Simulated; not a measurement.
Computed with an electronic-structure code, DFT PBE, scalar-relativistic, plane waves, PAW. Settings: cutoff 420 eV, Γ-centred meshes spaced at most about 0.3 Å⁻¹, and about 0.25 Å⁻¹ or finer for metals (2π included), Gaussian smearing. Spin is collinear in cells that carry moments; the others ran without spin or lost their moments.

These are static total energies at zero pressure.

Problem. Order these relaxed structures of TiIn5 by energy, lowest first, with the energy over the lowest of them.
A.
(parallel moments up to 1.9 μB)
```cif
data_structure
_symmetry_space_group_name_H-M 'P6/mmm'
_symmetry_Int_Tables_number 191
_cell_length_a 5.7890
_cell_length_b 5.7890
_cell_length_c 5.7634
_cell_angle_alpha 90.000
_cell_angle_beta 90.000
_cell_angle_gamma 120.000
_cell_volume 167.27
loop_
_atom_site_label
_atom_site_type_symbol
_atom_site_symmetry_multiplicity
_atom_site_Wyckoff_symbol
_atom_site_fract_x
_atom_site_fract_y
_atom_site_fract_z
_atom_site_occupancy
Ti1 Ti 1 a 0.00000 0.00000 0.00000 1
In1 In 3 g 0.00000 0.50000 0.50000 1
In2 In 2 c 0.33333 0.66667 0.00000 1
```

B.
(no moments)
```cif
data_structure
_symmetry_space_group_name_H-M 'I4/mmm'
_symmetry_Int_Tables_number 139
_cell_length_a 7.9608
_cell_length_b 7.9608
_cell_length_c 6.0921
_cell_angle_alpha 90.000
_cell_angle_beta 90.000
_cell_angle_gamma 90.000
_cell_volume 386.09
loop_
_atom_site_label
_atom_site_type_symbol
_atom_site_symmetry_multiplicity
_atom_site_Wyckoff_symbol
_atom_site_fract_x
_atom_site_fract_y
_atom_site_fract_z
_atom_site_occupancy
Ti1 Ti 2 a 0.00000 0.00000 0.00000 1
In1 In 8 h 0.75529 0.75529 0.00000 1
In2 In 2 b 0.00000 0.00000 0.50000 1
```

Solution. B (0 meV/atom), A (84 meV/atom). Forms: B I4/mmm; A P6/mmm. Counting all near atoms (those within 1.25 times the shortest distance at each site; a plus sign parts nearer from farther groups; a slash parts the counts of unlike sites): B has Ti 4+2, In 4/6; A has Ti 6+12, In 4+4/12. Both come from invented guesses. The lowest form computed isn't among them: it has space group P-62m (No. 189), 24.6 Å³/atom and lies 205 meV/atom below the best shown. Even the lowest of the cells shown lies +0.34 eV/atom against the elements.

The magnetic state reached may not be the lowest. Cells relaxed within their symmetry can be saddle points. Some candidate types were left out of the draw beforehand, so a known form may be missing.
